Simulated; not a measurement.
The calculation used DFT PBE, scalar-relativistic, plane waves, PAW. Cutoff 420 eV, Γ-centred meshes of about 0.25 Å⁻¹ or finer for metals and 0.3 Å⁻¹ for insulators (2π included), Gaussian smearing. Collinear spin where magnetic atoms keep a moment.

Temperature and zero-point effects are left out.

Two forms of Gd2O3 were relaxed alike.

A. (ferromagnetic moments up to 6.8 μB)

Space group Cmcm (No. 63). a = 3.333 Å, b = 11.026 Å, c = 7.854 Å, α = 90.00°, β = 90.00°, γ = 90.00°
```
atom  site  symmetry       x       y       z
  Gd    4a     2/m.. 0.0000  0.0000  0.5000
  Gd    4c       m2m  0.5000  0.2445  0.7500
   O    4c       m2m  0.0000  0.1050  0.7500
   O    8f       m.. 0.5000  0.1403  0.4301
```

B. (ferromagnetic moments up to 6.8 μB)

Space group P-3m1 (No. 164). a = 3.741 Å, b = 3.741 Å, c = 5.961 Å, α = 90.00°, β = 90.00°, γ = 120.00°
```csv
atom,site,symmetry,x,y,z
Gd,2d,3m.,0.3333,0.6667,0.2489
O,2d,3m.,0.3333,0.6667,0.6453
O,1a,-3m.,0.0000,0.0000,0.0000
```

Question: Which would you expect to be lower, and how large is the difference?

Answer: B is lower, by 89 meV/atom. A has space group Cmcm (No. 63), 14.4 Å³/atom and a gap of 2.01 eV on its mesh; B has the La2O3 (A sesquioxide) type, space group P-3m1 (No. 164), 14.5 Å³/atom and a gap of 2.91 eV. Counting O atoms around Gd (those within 1.25 times the shortest such distance or 1.15 times the sum of covalent radii, 1.27 where that leaves under three; a plus sign parts nearer from farther groups; a slash parts the counts of unlike sites), A has Gd 6/2+4+2 and B has Gd 4+3. Both come from trial cells of a structure search. The part of the Crystallography Open Database at hand lists Gd2O3 in space groups No. 199, 206; no cell shown has one of them.

Kohn–Sham gaps at this level usually fall short of measured ones. The 4f shell of Gd is treated without a Hubbard U, which places its levels poorly. The magnetic state reached may not be the lowest. Cells relaxed within their symmetry can be saddle points. Some candidate types were left out of the draw beforehand, so a known form may be missing.

Of two of the runs behind this (PBE cell relaxation; inputs of 5 to 10 atoms), the shorter took 1.8 min of wall time and the longer 17 min, on one thread of Intel Xeon at 2.5 GHz (Skylake/Cascade Lake). Launch command: `dft run input.yaml --threads 1 --pin off --max-ram 2560MiB --backend cpu --events-out ev --progress --plain --runs-dir out`. The hosts were shared, so the times are rough. The program was a development build.
